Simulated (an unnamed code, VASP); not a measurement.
**Ta in VASP and in the unnamed code**

```
CELL_PARAMETERS angstrom
1.49020 -2.25960 0.00000
1.49020 2.25960 0.00000
0.00000 0.00000 2.87748
ATOMIC_POSITIONS crystal
Ta 0.00000 0.00000 0.00000
```

Alike in both runs: task relaxation of cell and atoms; functional PBE; k mesh 8 × 8 × 6; occupations gaussian, width 0.1 eV; no spin polarisation.

```csv
,VASP,unnamed code
version,VASP 6.6.1,unnamed code
potentials or method,"VASP PAW PBE potentials, release 64 (Ta_pv)","scalar-relativistic, plane waves, PAW"
plane-wave cutoff (eV),600,420
valence electrons in the cell,11,13
```

|  | VASP | unnamed code | unnamed code less VASP |
| --- | --- | --- | --- |
| gap on the k mesh at the Fermi level, each at its own relaxed structure (eV) | none | none | - |
| relaxed volume (Å³/atom) | 19.90 | 19.89 | -0.009 |
| relaxed cell length with the largest relative difference (Å) | 2.899 | 2.898 | -0.0010 |
| energy change over the relaxation (meV/atom) | -163 | -161 | +1.1 |

A gap of «none» marks a metal or a gap that the smearing closes. The two sets of potentials don't hold the same shells in valence.

Caveats: the k mesh is coarse (spacing up to 0.36 Å⁻¹), so the values aren't converged. Spin-orbit coupling is left out, which matters for the levels of Ta.

Cost of the runs:

- unnamed code: 9.9 s of wall time on 1 thread of an Arm Neoverse V2, started by `dft run input.yaml --threads 1 --pin off --max-ram 2560MiB --backend cpu --events-out ev --progress --plain --runs-dir out`.

Each run was timed once on a shared host, so it is rough. The unnamed code's time covers its whole relaxation, of 8 steps. The unnamed code was a development build.
